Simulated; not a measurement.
CSiClCl, CGeClCl, CSnClCl: one prototype (chair-type functionalised monolayer), with Si, Ge, Sn on the same site. Each was relaxed with r2SCAN in a plane-wave code, and the gaps are read on those cells (d direct, i indirect). The cells were built from prototypes, so some may not be known phases; spin polarisation is off.

```json
{"compound": "CSiClCl", "a (Å)": "3.253", "gap, PBE (eV)": "2.23 d (Γ)", "gap, r2SCAN (eV)": "2.66 d (Γ)", "gap, HSE06 (eV)": "3.50 d (Γ)"}
{"compound": "CGeClCl", "a (Å)": "3.371", "gap, PBE (eV)": "1.74 d (Γ)", "gap, r2SCAN (eV)": "2.05 d (Γ)", "gap, HSE06 (eV)": "2.90 d (Γ)"}
{"compound": "CSnClCl", "a (Å)": "3.661", "gap, PBE (eV)": "1.02 d (Γ)", "gap, r2SCAN (eV)": "1.26 d (Γ)", "gap, HSE06 (eV)": "2.01 d (Γ)"}
```

From CSiClCl to CGeClCl, a changes by +0.118 Å and the HSE06 gap by -0.60 eV. From CGeClCl to CSnClCl, a changes by +0.290 Å and the HSE06 gap by -0.89 eV.

Spin-orbit coupling is left out, which matters wherever the heavy atoms make up the band edges.

The meshes of the hybrids are coarse, so their gaps aren't converged to the digits shown.

For some runs the program warns that the potential is rough where the density is thin, which bears on empty states near the vacuum.

Time and hardware: 15 timed runs behind this (inputs of 4 atoms) took 5.5 s to 3.7 min of wall time each (median 24 s), on 4 threads of Arm Neoverse N1 or Arm Neoverse V2. Among them: PBE band structure (3 runs), 5.5 to 15 s each; HSE06 single point (3 runs), 55 s to 3.7 min each. Each time covers all that its run computed. The hosts were shared, so the times are rough. The program was a development build.
